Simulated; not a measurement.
**Calculated electric field gradients for SnO under strain**

The cell is an entry of the Crystallography Open Database (COD), relaxed with PBE at fixed cell and then changed (z stretched by 3 %, ions relaxed).

```
Sn O
1.0
     2.50000   -2.86000    0.00000
     2.50000    2.86000    0.00000
     0.00000    0.00000   11.45360
Sn O
4 4
Direct
  0.00001 0.99999 0.98280
  0.99999 0.00001 0.48280
  0.49987 0.50013 0.27420
  0.50013 0.49987 0.77420
  0.99999 0.49998 0.37850
  0.00001 0.50002 0.87850
  0.50002 0.00001 0.37850
  0.49998 0.99999 0.87850
```

Atom numbers follow the list; atoms alike are taken as one site, whose name carries the number of the first.

All values are calculated (DFT, PBE, plane waves and PAW, scalar-relativistic, 420 eV cutoff, Γ-centred 8×8×3 k-points, Fermi–Dirac smearing 0.02 eV), not measured.

V_zz is the principal component of the electric field gradient with the largest magnitude, η = (V_xx − V_yy)/V_zz and C_Q = eQV_zz/h.

¹⁷O: I = 5/2, Q = -25.58 mb. Nuclear quadrupole moments: year-2017 set (Pyykkö).

```
site  atoms (order as listed)     first shell  V_xx, V_yy, V_zz (10²¹ V/m²)     η  C_Q (MHz)
  Sn               1, 2, 3, 4   4 O at 2.24 Å           6.38, 12.25, -18.63  0.32          –
   O               5, 6, 7, 8  4 Sn at 2.24 Å             1.49, 3.56, -5.06  0.41       3.13
```

At Sn V_zz points towards the open side of its shell (within 1°).

Sn has no stable isotope with a ground-state quadrupole moment in the table, so no C_Q is given.

Without spin–orbit coupling (the program notes it for Sn) the gradients can shift by some per cent, and by up to a factor of two, as the program warns. The database positions were far from equilibrium, so the relaxed structure may not be the compound's real one.

Cost: the run behind this (8 atoms in its input) took 48 s on one thread of Intel Xeon 6975P-C (Granite Rapids), with a peak memory of 0.61 GiB. The command was `dft run input.yaml --threads 1 --pin off --max-ram 3072MiB --backend cpu --events-out ev --progress --plain --runs-dir out`. The host was shared with other jobs. The program was a development build.
